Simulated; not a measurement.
Crystal: B.

```
B
1.0
     1.62456    0.00000    0.00000
     0.00000    2.86615    0.00000
     0.00000    0.00000    3.91440
B
2
Direct
  0.00000 0.50000 0.60926
  0.50000 0.00000 0.39074
```

The cell was built by a generator and needn't be a form met in nature.

```yaml
Program: an electronic-structure code
Task: relaxation of cell and atoms
Functional: HSE06
Potentials_or_basis: built-in PAW
Cutoff: "420 eV (not typed: the program's choice for these potentials)"
k_mesh: 8 × 5 × 4
Occupations: fermi-dirac, width 0.05 eV
Spin: no spin polarisation
```

At the start: volume 9.11 Å³/atom.

How do energy, volume and symmetry change on relaxing?

It ends after 34 steps and the volume is 13.59 Å³/atom (+49.1 %); space group Pmmn (No. 59, to 0.05 Å).

Step by step:
| step | energy change (eV) | largest force (eV/Å) | volume (Å³) |
| --- | --- | --- | --- |
| 1 | 0.0000 | 0.3075 | 18.23 |
| 2 | -0.0196 | 0.4359 | 18.36 |
| 3 | -0.0410 | 0.2575 | 19.00 |
| 4 | -0.0502 | 0.0660 | 19.64 |
| 5 | -0.0520 | 0.0750 | 19.98 |
| 6 | -0.0528 | 0.1500 | 20.56 |
| 7 | -0.0540 | 0.0515 | 20.63 |
| 8 | -0.0541 | 0.0070 | 20.70 |
| 9 | -0.0542 | 0.0009 | 20.65 |
| 10 | -0.0650 | 0.0077 | 20.65 |
| 11 | -0.0679 | 0.0041 | 21.44 |
| 12 | -0.0682 | 0.0098 | 22.01 |
| 13 | -0.0683 | 0.0163 | 22.38 |
| 14 | -0.0681 | 0.0659 | 23.18 |
| 15 | -0.0679 | 0.0053 | 23.37 |
| 16 | -0.0682 | 0.0026 | 23.27 |
| 17 | -0.0681 | 0.0007 | 23.30 |
| 18 | -0.0769 | 0.0058 | 23.30 |
| 19 | -0.0782 | 0.0063 | 24.10 |
| 20 | -0.0776 | 0.0223 | 24.95 |
| 21 | -0.0776 | 0.0024 | 24.98 |
| 22 | -0.0776 | 0.0000 | 24.99 |
| 23 | -0.0776 | 0.0002 | 24.99 |
| 24 | -0.0807 | 0.0025 | 24.99 |
| 25 | -0.0806 | 0.0113 | 25.55 |
| 26 | -0.0803 | 0.0130 | 25.93 |
| 27 | -0.0803 | 0.0065 | 25.98 |
| 28 | -0.0816 | 0.0053 | 25.98 |
| 29 | -0.0813 | 0.0006 | 26.45 |
| 30 | -0.0811 | 0.0022 | 26.70 |
| 31 | -0.0819 | 0.0013 | 26.70 |
| 32 | -0.0816 | 0.0014 | 27.06 |
| 33 | -0.0815 | 0.0010 | 27.17 |
| 34 | -0.0820 | 0.0005 | 27.17 |

Final structure:
```yaml
crystal:
  lattice:
    - [1.59410, 0.00000, 0.00000]
    - [0.00000, 2.86262, 0.00000]
    - [0.00000, 0.00000, 5.95454]
  atoms:
    - { symbol: B, position: [0.00000, 0.50000, 0.58111] }
    - { symbol: B, position: [0.50000, 0.00000, 0.41889] }
```

Caveat: the k mesh is coarse (spacing up to 0.48 Å⁻¹), so the values aren't converged, least of all with exact exchange; the volume moved by over 15 %; the plane-wave basis is chosen anew once the cell has moved, so the energies of steps on either side of that aren't comparable; this functional lacks dispersion, which binds the layers, so the pressure and a relaxed spacing across them are unreliable, and here the layers came unbound; the PAW data sets come from PBE, with cores solved anew for the run's functional, which leaves a small shift of forces and pressure.

Cost: the HSE06 cell relaxation behind this (2 atoms in its input) took 2.6 min of wall time on one NVIDIA H100 GPU, with 2 threads of AMD EPYC 7R13 (Zen 3). The host was shared, so the time is rough. The program was a development build.
